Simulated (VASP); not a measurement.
# AlAs in VASP: how settings move the PBE single point

The PBE single point of AlAs built on the zincblende prototype is repeated with altered inputs. Which of them can be trusted?

Code: VASP 6.6.1. PAW datasets, plane waves. (Simulation; spin polarisation is off.)

## (1) The structure to begin with

The cell comes from an earlier relaxation with r2SCAN in another program.

The symmetry is F-43m (No. 216, cubic); conventional cell a = 5.678 Å, 22.88 Å³ an atom. Near Al stand 4 As at 2.46 Å; near As stand 4 Al at 2.46 Å.

Structure file:

```cif
data_structure
_symmetry_space_group_name_H-M 'P 1'
_symmetry_Int_Tables_number 1
_cell_length_a 4.0148
_cell_length_b 4.0148
_cell_length_c 4.0148
_cell_angle_alpha 60.000
_cell_angle_beta 60.000
_cell_angle_gamma 60.000
_cell_volume 45.76
loop_
_atom_site_label
_atom_site_type_symbol
_atom_site_fract_x
_atom_site_fract_y
_atom_site_fract_z
_atom_site_occupancy
Al1 Al 0.00000 0.00000 0.00000 1
As1 As 0.25000 0.25000 0.25000 1
```

## (2) Baseline

Contents of INCAR:

```
ENCUT = 520.000000
SIGMA = 0.020000
EDIFF = 1.00e-07
GGA = PE
PREC = Accurate
IBRION = -1
ISIF = 2
ISMEAR = -1
NBANDS = 11
NELM = 120
NSW = 0
LASPH = .TRUE.
LCHARG = .FALSE.
LWAVE = .FALSE.
LREAL = .FALSE.
```

Contents of KPOINTS:

```
KPOINTS created by Atomic Simulation Environment
0
Gamma
8 8 8
0 0 0
```

Contents of POSCAR:

```
Al As
 1.0000000000000000
     0.0000000000000000    2.8389246376776147    2.8389246376776147
     2.8389246376776147    0.0000000000000000    2.8389246376776147
     2.8389246376776147    2.8389246376776147    0.0000000000000000
 Al  As
   1   1
Cartesian
  0.0000000000000000  0.0000000000000000 -0.0000000000000000
  1.4194623188388074  1.4194623188388074  1.4194623188388074
```

A file KPOINTS_OPT adds named points for the levels; it doesn't enter the self-consistent loop.

Potentials: the recommended PBE PAW datasets, 8 valence electrons.

The run is started by

```
> mpirun -np 1 vasp_std
```

## (3) Try 1

INCAR, as its differences from that of step 2:

```diff
@@ -8,4 +8,2 @@
 ISMEAR = -1
-NBANDS = 11
-NELM = 120
 NSW = 0
@@ -15 +13,5 @@
 LREAL = .FALSE.
+NBANDS = 8
+IVDW = 21
+NELMDL = 0
+NELM = 74
```

KPOINTS is that of step 2.

POSCAR is that of step 2.

## (4) Try 2

INCAR, as its differences from that of step 2:

```diff
@@ -9,3 +9,2 @@
 NBANDS = 11
-NELM = 120
 NSW = 0
@@ -15 +14,4 @@
 LREAL = .FALSE.
+NELECT = 9
+ISYM = 0
+NELM = 99
```

Contents of KPOINTS:

```
KPOINTS created by Atomic Simulation Environment
0
Monkhorst-Pack
4 4 4
0 0 0
```

POSCAR is that of step 2.

## (5) Try 3

INCAR, as its differences from that of step 2:

```diff
@@ -15 +15,2 @@
 LREAL = .FALSE.
+AMIX = 0.8
```

KPOINTS is that of step 2.

POSCAR is that of step 2.

Before running it: what results should come out? Wanted: for each run, changed; ending; energy change; pressure; electronic steps; usable.

As calculated:

| run | changed | ending | energy change (meV/atom) | pressure (GPa) | gap on the mesh (eV; negative: overlap) | electronic steps | time | usable |
| --- | --- | --- | --- | --- | --- | --- | --- | --- |
| ref. | – | converged | 0 | 2.1 | 1.45 | 14 | 14 s | yes |
| 1 | NBANDS = 8, IVDW = 21, NELMDL = 0, NELM = 74 | converged | – | -0.1 | 1.45 | 13 | 58 s | yes |
| 2 | NELECT = 9, ISYM = 0, NELM = 99, mesh 4×4×4, shifted mesh | converged | – | 35.5 | – | 14 | 51 s | no |
| 3 | AMIX = 0.8 | converged | 0.0 | 2.1 | 1.45 | 14 | 15 s | yes |

What this shows: Of 3 altered inputs, 1 ended normally on a faulty or unsound input, 2 gave usable results.

Timing: 4 timed runs behind this (inputs of 2 atoms) took 15 to 58 s of wall time each, on one MPI rank of Intel Xeon Platinum 8488C. Among them: PBE single point, 22 s. The hosts were shared, so the times are rough.
